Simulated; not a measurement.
Input

```yaml
crystal:
  lattice:
    - [0.0, 1.9211411165, 1.9211411165]
    - [1.9211411165, 0.0, 1.9211411165]
    - [1.9211411165, 1.9211411165, 0.0]
  atoms:
    - { symbol: Pd, position: [0.0, 0.0, 0.0] }
hamiltonian:
  xc: lda
  pseudopotentials:
    kind: paw
    paw:
      Pd: "pseudopotentials/Pd.paw"
basis:
  ecutwfc: 420
  fft_grid_basis: typed
kpoints:
  mp_grid: { grid: [14, 14, 14], shift: [0, 0, 0] }
magnetization:
  spin_polarized: false
scf:
  occupations: { method: fermi_dirac, width: 0.01 }
  lower_state_search: "off"
output:
  stress: true
```

Terminal output

```
Warning: the record states the generating functional pbe (its physics header spells it `PBE`), which answers neither for hamiltonian.xc's functional nor for the lda family's — results may be inconsistent (PPs are generated against a specific XC)
Engine: dft, aarch64-unknown-linux-gnu
Pseudopotentials: kind: paw
Pseudopotential: Pd, paw, valence charge 18, recommended cutoff 420 eV (normal) 
Functional definition: SPW92
  exchange = slater_x
  correlation = pw_c
Crystal: 1 atoms, lattice volume = 14.181 Å³
Basis set: ecut = 420 eV, 283 PW (Γ)
Bands: 13, of which v1, the nominal top of the filled ones, is band 9 counted from 1 (8 counted from 0)
Symmetry: 48 space group operations
Space group: Fm-3m (ITA 225), of the structure as read, at distance tolerance 2.4e-5 Å
k-points: 104 of 2744
Non-local potential: Pd, projectors of the file, l = 0: 2, l = 1: 2, l = 2: 2, l = 3: 1
PAW form: soft (Blöchl's): semilocal exchange-correlation on the pseudo side does not see the compensation charge
PAW frozen core: Pd, regenerated for the run's functional, and the local potential with it (the file was generated under x = pbe(κ = 0.804, μ = 0.2195149727645171), c = pbe(β = 0.06672455060314922))
PAW one-centre angular grid: Pd, 590 points (default); XC on 64 Gauss nodes
Initial density: superposition of atomic densities (neutral atoms: chi_scale 0, normalization atom), corrected by the library's trained network
Initial wavefunctions: pseudopotential atomic-orbital guess
Functional: x = slater, c = lda
SCF iter   1: F=—  HF=-6844.576685 eV  |F-HF|=—  |Δ(HF+E_count)|=         —  Δρ=1.36e-2  dr2=2.01e-2  ethr=1.77e-3  ⟨swp⟩=5.9  Hψ=7734  notcnv=0
SCF iter   2: F=—  HF=-6844.572227 eV  |F-HF|=—  |Δ(HF+E_count)|=   4.46e-3  Δρ=3.57e-3  dr2=5.88e-4  ethr=1.12e-4  ⟨swp⟩=2.3  Hψ=2710  notcnv=0  defer=5
SCF iter   3: F=—  HF=-6844.572102 eV  |F-HF|=—  |Δ(HF+E_count)|=   1.24e-4  Δρ=1.22e-3  dr2=4.42e-5  ethr=3.27e-6  ⟨swp⟩=1.7  Hψ=1537  notcnv=0  defer=5
SCF iter   4: F=—  HF=-6844.572103 eV  |F-HF|=—  |Δ(HF+E_count)|=   7.72e-7  Δρ=8.98e-5  dr2=9.49e-7  ethr=2.45e-7  ⟨swp⟩=2.0  Hψ=1958  notcnv=0  defer=5
iter 5 did not close the SCF: its close was put off for the readings that it lacked (scf_convergence_deferred on its scf_iter line)
SCF iter   5: F=-6844.572103 eV  HF=-6844.572103 eV  |F-HF|=2.66e-9  |Δ(HF+E_count)|=   2.20e-7  Δρ=6.11e-6  dr2=2.55e-9  ethr=5.27e-9  ⟨swp⟩=2.8  Hψ=2198  notcnv=0  defer=5
SCF iter   6: F=-6844.572103 eV  HF=-6844.572103 eV  |F-HF|=1.93e-10  |Δ(HF+E_count)|=  6.53e-10  Δρ=1.40e-6  dr2=2.50e-10  ethr=1.42e-11  ⟨swp⟩=1.4  Hψ=4052  notcnv=0
SCF 1 converged in 6 iterations: F = -6844.572103 eV  dr2 = 2.50e-10
SCF converged after 6 iterations
Free energy (F): -6844.572103 eV
Harris-Foulkes:  -6844.572103 eV  (|F-HF|=1.93e-10)
Internal energy: -6844.571069 eV  (E = F + TS)
E sigma→0 (E₀):  -6844.571586 eV
Entropy (-TS):   -0.001034 eV (-1.034 meV/atom)
Fermi energy:    20.524683 eV
--- Per-component energies (eV) ---
  E_band       = -125.662662
  E_kinetic    = 514.271874
  E_local      = -1696.673259  (includes V_loc(G=0)·N_el)
  E_nonlocal   = 222.731684
  E_hartree    = 688.845041
  E_xc         = -168.168431
  E_vxc        = -211.970020  (∫ρ·V_xc dr)
  E_paw        = -3622.678138  (= ΣΔE_a)
  E_vpaw       = -331.714069  (= ΣTr[D̂ρ^β])
  E_aug_tail   = 0.000193  (compensation charges beyond the density's cutoff)
  E_ewald      = -2783.580767
  E_core_change = 0.680734  (= ΣΔE_core)
  E_smearing   = -0.001034  (= −TS)
  E_closure    = -0.000000  (closes the sum)
  Σ components = -6844.572103   (vs F -6844.572103, Δ=0.00e0)
--- Stress (GPa, compression-positive) ---
       -0.496362       0.000000       0.000000
        0.000000      -0.496362       0.000000
       -0.000000       0.000000      -0.496362
  P = ⅓ Tr σ = -0.4964 GPa (-4.964 kbar)
```

Command:

```sh
dft run input.yaml --threads 2 --pin off --max-ram 5120MiB --backend cpu --events-out ev --progress --plain --runs-dir out
```

On 2 threads of Arm Neoverse V2 (shared host) this took about 0.62 s of wall time and 1 s of CPU time, with 0.26 GiB at the peak.
